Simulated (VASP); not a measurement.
# I-terminated Si(111): relaxation, ionisation energy and affinity, part 2 of 3

Aim: ionisation energy and electron affinity of I-terminated Si(111), from a slab and a bulk run lined up through core potentials.

VASP 6.6.1, plane waves and PAW; the level of theory is named at each step.

So far. Step 2 (Relaxing the bulk crystal): The run ended after 2 ionic steps, 0.000 eV below its first step, once forces and stress met EDIFFG = -0.02.

**4. Surface relaxation**

This step: PBEsol; plane waves and PAW (Si, H, I) (VASP 6.6.1).

System of this step: I-terminated Si(111). The cell holds 12 atoms: 10 Si, 1 H and 1 I. Cell: a = 3.846 Å, b = 3.846 Å, c = 33.245 Å, α = 90.0°, β = 90.0°, γ = 60.0°. It derives from Si. 10 layers of Si at this functional's lattice, I on top and H below. Vacuum lies along c.

All atoms relax at the fixed cell.

Input file INCAR:

```
SYSTEM = Si10HI
PREC = Normal
ENCUT = 320
EDIFF = 1E-05
NELM = 120
ISMEAR = 0
SIGMA = 0.03
LREAL = .FALSE.
ALGO = Fast
GGA = PS
NBANDS = 36
LORBIT = 11
LWAVE = .FALSE.
LCHARG = .FALSE.
KPAR = 4
LASPH = .TRUE.
IBRION = 2
NSW = 60
ISIF = 2
EDIFFG = -0.03
POTIM = 0.4
MAXMIX = 40
IDIPOL = 3
LDIPOL = .TRUE.
DIPOL = 0.5 0.5 0.488
```

Input file POSCAR:

```
Si10HI
1.0
    3.8457604225      0.0000000000      0.0000000000
    1.9228802113      3.3305262228      0.0000000000
    0.0000000000      0.0000000000     33.2452135033
Si H I
10 1 1
Direct
    0.3333333300      0.3333333300      0.2848530400
    0.6666666700      0.6666666700      0.3084658400
    0.6666666700      0.6666666700      0.3793042300
    0.0000000000      0.0000000000      0.4029170300
    0.0000000000      0.0000000000      0.4737554300
    0.3333333300      0.3333333300      0.4973682300
    0.3333333300      0.3333333300      0.5682066300
    0.6666666700      0.6666666700      0.5918194300
    0.6666666700      0.6666666700      0.6626578300
    0.0000000000      0.0000000000      0.6862706300
    0.3333333300      0.3333333300      0.2406361400
    0.0000000000      0.0000000000      0.7593638600
```

Input file KPOINTS:

```
Automatic mesh
0
Gamma
9 9 1
0 0 0
```

Potentials, in the order of the species: Si, H and I (PBE family, release 64).

Run with:

```
mpirun -np 4 vasp_std
```

Log:

```text
[banner, memory and clock lines left out]
running    4 mpi-ranks, on    1 nodes
 distrk:  each k-point on    1 cores,    4 groups
 distr:  one band on    1 cores,    1 groups

 POSCAR found type information on POSCAR SiH I
 POSCAR found :  3 types and      12 ions
 [... a notice as in an earlier step ...]

 LDA part: xc-table for (Slater+PW92), standard interpolation
 POSCAR, INCAR and KPOINTS ok, starting setup
 FFT: planning ... GRIDC
 FFT: planning ... GRID_SOFT
 FFT: planning ... GRID
 WAVECAR not read
 entering main loop
       N       E                     dE             d eps       ncg     rms          rms(c)
DAV:   1     0.158061341033E+03    0.15806E+03   -0.12923E+04   864   0.701E+02
DAV:   2    -0.480491066670E+02   -0.20611E+03   -0.19712E+03  1192   0.153E+02
DAV:   3    -0.634064974754E+02   -0.15357E+02   -0.15032E+02  1064   0.419E+01
DAV:   4    -0.639657772874E+02   -0.55928E+00   -0.55611E+00  1312   0.912E+00
DAV:   5    -0.639798930416E+02   -0.14116E-01   -0.14109E-01  1152   0.149E+00    0.131E+01
RMM:   6    -0.629367765470E+02    0.10431E+01   -0.57146E-01   865   0.226E+00    0.768E+00
RMM:   7    -0.624756587887E+02    0.46112E+00   -0.11536E+00   876   0.343E+00    0.595E-01
RMM:   8    -0.624760302129E+02   -0.37142E-03   -0.11204E-01   907   0.129E+00    0.420E-01
RMM:   9    -0.624749736121E+02    0.10566E-02   -0.24004E-02  1000   0.581E-01    0.318E-01
RMM:  10    -0.624753223683E+02   -0.34876E-03   -0.48140E-03   885   0.269E-01    0.116E-01
RMM:  11    -0.624750055395E+02    0.31683E-03   -0.27873E-03   918   0.178E-01    0.496E-02
RMM:  12    -0.624753482340E+02   -0.34269E-03   -0.89636E-04   973   0.989E-02    0.583E-02
RMM:  13    -0.624756797617E+02   -0.33153E-03   -0.54119E-04   865   0.712E-02    0.277E-02
RMM:  14    -0.624758392560E+02   -0.15949E-03   -0.13183E-04   826   0.373E-02    0.148E-02
RMM:  15    -0.624762976123E+02   -0.45836E-03   -0.85350E-05   732   0.299E-02    0.720E-03
RMM:  16    -0.624764191241E+02   -0.12151E-03   -0.26563E-05   658   0.168E-02    0.647E-03
RMM:  17    -0.624764906462E+02   -0.71522E-04   -0.14467E-05   614   0.122E-02    0.466E-03
RMM:  18    -0.624765033376E+02   -0.12691E-04   -0.28798E-06   536   0.664E-03    0.298E-03
RMM:  19    -0.624765251344E+02   -0.21797E-04   -0.13635E-06   475   0.477E-03    0.105E-03
RMM:  20    -0.624765367419E+02   -0.11607E-04   -0.69707E-07   402   0.375E-03    0.625E-04
RMM:  21    -0.624765528707E+02   -0.16129E-04   -0.15070E-06   444   0.400E-03    0.972E-04
RMM:  22    -0.624765541213E+02   -0.12506E-05   -0.59565E-08   297   0.268E-03
   1 F= -.62476554E+02 E0= -.62476554E+02  d E =-.624766E+02
 curvature:   0.00 expect dE= 0.000E+00 dE for cont linesearch  0.000E+00
 trial: gam= 0.00000 g(F)=  0.521E-01 g(S)=  0.000E+00 ort = 0.000E+00 (trialstep = 0.100E+01)
 search vector abs. value=  0.521E-01
 bond charge predicted
       N       E                     dE             d eps       ncg     rms          rms(c)
DAV:   1    -0.624882059015E+02   -0.11653E-01   -0.68480E-01   980   0.334E+00    0.553E-01
RMM:   2    -0.624901081083E+02   -0.19022E-02   -0.43731E-02   874   0.936E-01    0.287E-01
RMM:   3    -0.624918495168E+02   -0.17414E-02   -0.93960E-03   894   0.429E-01    0.994E-02
RMM:   4    -0.624912674886E+02    0.58203E-03   -0.22900E-03   921   0.215E-01    0.653E-02
RMM:   5    -0.624913275334E+02   -0.60045E-04   -0.54907E-04   926   0.102E-01    0.298E-02
RMM:   6    -0.624913223459E+02    0.51875E-05   -0.10743E-04   844   0.450E-02    0.107E-02
RMM:   7    -0.624913224459E+02   -0.99978E-07   -0.33043E-05   674   0.229E-02
   2 F= -.62491322E+02 E0= -.62491322E+02  d E =-.147683E-01
[...]
3 F= -.62494337E+02 E0= -.62494337E+02  d E =-.177824E-01
[...]
4 F= -.62494330E+02 E0= -.62494330E+02  d E =-.177760E-01
 curvature:  -0.39 expect dE=-0.294E-03 dE for cont linesearch -0.647E-05
 ZBRENT: accuracy reached
 trial: gam= 0.03227 g(F)=  0.752E-03 g(S)=  0.000E+00 ort =-0.929E-03 (trialstep = 0.943E+00)
 search vector abs. value=  0.747E-03
 bond charge predicted
       N       E                     dE             d eps       ncg     rms          rms(c)
DAV:   1    -0.624946913628E+02   -0.36065E-03   -0.75825E-03   928   0.322E-01    0.114E-01
RMM:   2    -0.624946788015E+02    0.12561E-04   -0.56061E-04   874   0.918E-02    0.557E-02
RMM:   3    -0.624946525366E+02    0.26265E-04   -0.10242E-04   863   0.443E-02    0.367E-02
RMM:   4    -0.624946901916E+02   -0.37655E-04   -0.62399E-05   793   0.292E-02    0.173E-02
RMM:   5    -0.624946934123E+02   -0.32207E-05   -0.24597E-05   641   0.176E-02
   5 F= -.62494693E+02 E0= -.62494693E+02  d E =-.363260E-03
 trial-energy change:   -0.000363  1 .order   -0.000370   -0.000681   -0.000059
 step:   1.0317(harm=  1.0317)  dis= 0.00231  next Energy=   -62.494703 (dE=-0.373E-03)
 reached required accuracy - stopping structural energy minimisation
```

It took 88 s on 4 MPI ranks of AMD EPYC 7R43, shared host; peak memory 0.97 GiB.

Parts of OUTCAR (step 4):

```text
  LATTYP: Found a hexagonal cell.
 ALAT       =     3.8457604226
 C/A-ratio  =     8.6446397722

 Subroutine GETGRP returns: Found  6 space group operations
 (whereof  6 operations were pure point group operations)

The static configuration has the point symmetry C_3v.

 Found     12 irreducible k-points:

   k-points           NKPTS =     12   k-points in BZ     NKDIM =     12   number of bands    NBANDS=     36

   dimension x,y,z NGX =    18 NGY =   18 NGZ =  150
   dimension x,y,z NGXF=    36 NGYF=   36 NGZF=  300

   ENCUT  =  320.0 eV  23.52 Ry    4.85 a.u.   5.61  5.61 48.49*2*pi/ulx,y,z

   NELECT =      48.0000    total number of electrons

 dipolmoment           0.000000      0.000000      0.022508 electrons x Angstroem

 E-fermi :   1.5436

 k-point     1 :       0.0000    0.0000    0.0000
  band No.  band energies     occupation
    ...
     20       0.5113      2.00000
     21       0.8447      2.00000
     22       0.8447      2.00000
     23       1.4128      2.00000
     24       1.4128      2.00000
     25       2.5023      0.00000
     26       2.6554      0.00000
     27       2.8876      0.00000
     28       3.2009      0.00000
     29       3.3932      0.00000
    ...

 k-point     2 :       0.1111   -0.0000    0.0000
  band No.  band energies     occupation
    ...
     20       0.1478      2.00000
     21       0.3096      2.00000
     22       0.6741      2.00000
     23       0.8178      2.00000
     24       1.2939      2.00000
     25       3.0264      0.00000
     26       3.1640      0.00000
     27       3.2194      0.00000
     28       3.4294      0.00000
     29       3.6510      0.00000
    ...

  Total        1.1227540      1.1227540     -0.6500899      0.0000000      0.0000000     -0.0000000
  in kB        4.2244580      4.2244580     -2.4460188      0.0000000      0.0000000     -0.0000000
  external PRESSURE =       2.0009658 kB  Pullay stress =       0.0000000 kB

  energy-cutoff  :      320.00
  volume of cell :      425.82
      direct lattice vectors                 reciprocal lattice vectors
     3.845760423  0.000000000  0.000000000     0.260026598 -0.150126426  0.000000000
     1.922880211  3.330526223  0.000000000     0.000000000  0.300252853  0.000000000
     0.000000000  0.000000000 33.245213503     0.000000000  0.000000000  0.030079518

 POSITION                                       TOTAL-FORCE (eV/Angst)
 -----------------------------------------------------------------------------------
      1.92288      1.11018      9.49306        -0.000000     -0.000000     -0.009279
      3.84576      2.22035     10.25378        -0.000000      0.000000      0.018372
      3.84576      2.22035     12.60754         0.000000      0.000000     -0.000185
      0.00000      0.00000     13.39497         0.000000      0.000000     -0.009372
      0.00000      0.00000     15.74988         0.000000      0.000000     -0.003525
      1.92288      1.11018     16.53495         0.000000     -0.000000     -0.002679
      1.92288      1.11018     18.88995        -0.000000      0.000000      0.001846
      3.84576      2.22035     19.67594         0.000000      0.000000      0.014589
      3.84576      2.22035     22.03485         0.000000      0.000000     -0.001076
      0.00000      0.00000     22.80244         0.000000      0.000000     -0.006660
      1.92288      1.11018      7.98206         0.000000      0.000000      0.020541
      0.00000      0.00000     25.25186         0.000000      0.000000     -0.022572
 -----------------------------------------------------------------------------------
    total drift:                                0.000005      0.000003      0.002627

  FREE ENERGIE OF THE ION-ELECTRON SYSTEM (eV)
  ---------------------------------------------------
  free  energy   TOTEN  =       -62.4946934123 eV

  energy  without entropy=      -62.4946934123  energy(sigma->0) =      -62.49469341

 vacuum level on the upper side and lower side of the slab         5.630         5.277

 total charge
# of ion       s       p       d       tot
------------------------------------------
    1        0.744   0.967   0.000   1.711
    2        0.748   0.955   0.000   1.703
    3        0.751   0.939   0.000   1.690
    4        0.752   0.938   0.000   1.690
    5        0.752   0.938   0.000   1.690
    6        0.752   0.938   0.000   1.690
    7        0.753   0.937   0.000   1.690
    8        0.752   0.936   0.000   1.688
    9        0.755   0.948   0.000   1.703
   10        0.753   0.892   0.000   1.644
   11        0.547   0.012   0.000   0.559
   12        1.516   2.776   0.027   4.318
--------------------------------------------------
tot          9.576  12.174   0.027  21.777

[... 1 part as in an earlier step ...]

[... 7 further parts left out ...]
```

CONTCAR:

```
Si10HI
   1.00000000000000
     3.8457604225000002    0.0000000000000000    0.0000000000000000
     1.9228802113000001    3.3305262228000001    0.0000000000000000
     0.0000000000000000    0.0000000000000000   33.2452135033000005
  Si              H               I
    10     1     1
Direct
     0.3333333300000021    0.3333333300000021    0.2855465439217584
     0.6666666699999979    0.6666666699999979    0.3084288945407490
     0.6666666699999979    0.6666666699999979    0.3792288494782264
     0.0000000000000000    0.0000000000000000    0.4029142226789633
     0.0000000000000000    0.0000000000000000    0.4737489373450866
     0.3333333300000021    0.3333333300000021    0.4973634183128124
     0.3333333300000021    0.3333333300000021    0.5682005543392145
     0.6666666699999979    0.6666666699999979    0.5918427029581068
     0.6666666699999979    0.6666666699999979    0.6627975706425629
     0.0000000000000000    0.0000000000000000    0.6858862641582816
     0.3333333300000021    0.3333333300000021    0.2400965292435754
     0.0000000000000000    0.0000000000000000    0.7595638323806606
```

The run keeps the 6 symmetry operations of its start, so it cannot find a distortion of lower symmetry.

Relaxation path:

```csv
step,energy less that of the first step (eV),largest force (eV/Å)
1,0.0000,0.8536
2,-0.0148,0.3594
3,-0.0178,0.1009
4,-0.0178,0.0950
5,-0.0181,0.0226
```

The atoms that moved most (Å):

```csv
atom,dx,dy,dz,length
Si1,0.000,0.000,0.023,0.023
H11,0.000,0.000,-0.018,0.018
Si10,0.000,0.000,-0.013,0.013
I12,0.000,0.000,0.007,0.007
```

The relaxed structure:

```xyz
12
Lattice="3.8458 0.0000 0.0000 1.9229 3.3305 0.0000 0.0000 0.0000 33.2452" Properties=species:S:1:pos:R:3
Si    1.9229    1.1102    9.4931
Si    3.8458    2.2204   10.2538
Si    3.8458    2.2204   12.6075
Si    0.0000    0.0000   13.3950
Si    0.0000    0.0000   15.7499
Si    1.9229    1.1102   16.5350
Si    1.9229    1.1102   18.8899
Si    3.8458    2.2204   19.6759
Si    3.8458    2.2204   22.0348
Si    0.0000    0.0000   22.8024
H     1.9229    1.1102    7.9821
I     0.0000    0.0000   25.2519
```

This step gave:

```yaml
electronic_cycles: 41
electrons: 48
free_energy_toten: -62.4947 eV
fermi_energy: 1.544 eV
dipole_moment: 0, 0, 0.02251 e·Å
gap_on_the_k_mesh: 0.264 eV
least_direct_gap_on_the_k_mesh: 1.089 eV
```

The run ended after 5 ionic steps, 0.018 eV below its first step, once the forces on the free atoms met EDIFFG = -0.03.

VASP counts the dipole in electrons times Å, so a positive number points the physical dipole along −c.

[end of part 2 of 3]

[Lines on the potential files, build, host, timing and source positions are cut from VASP's logs without a mark.]

[Logs are printed without paths, hosts, clocks, repeated set-up lines and the standing remarks that a program may print on its own settings, such as how far it seeks lower states.]

[Hosts, paths, dates, database ids (printed as entryN), source tags and the programs' standing remarks are cut or masked in the printed files.]

[Runs that stopped without an error message from VASP are left out.]

[In band tables of VASP the shares of atoms and orbitals are scaled to a sum of 1 inside the atoms' spheres.]
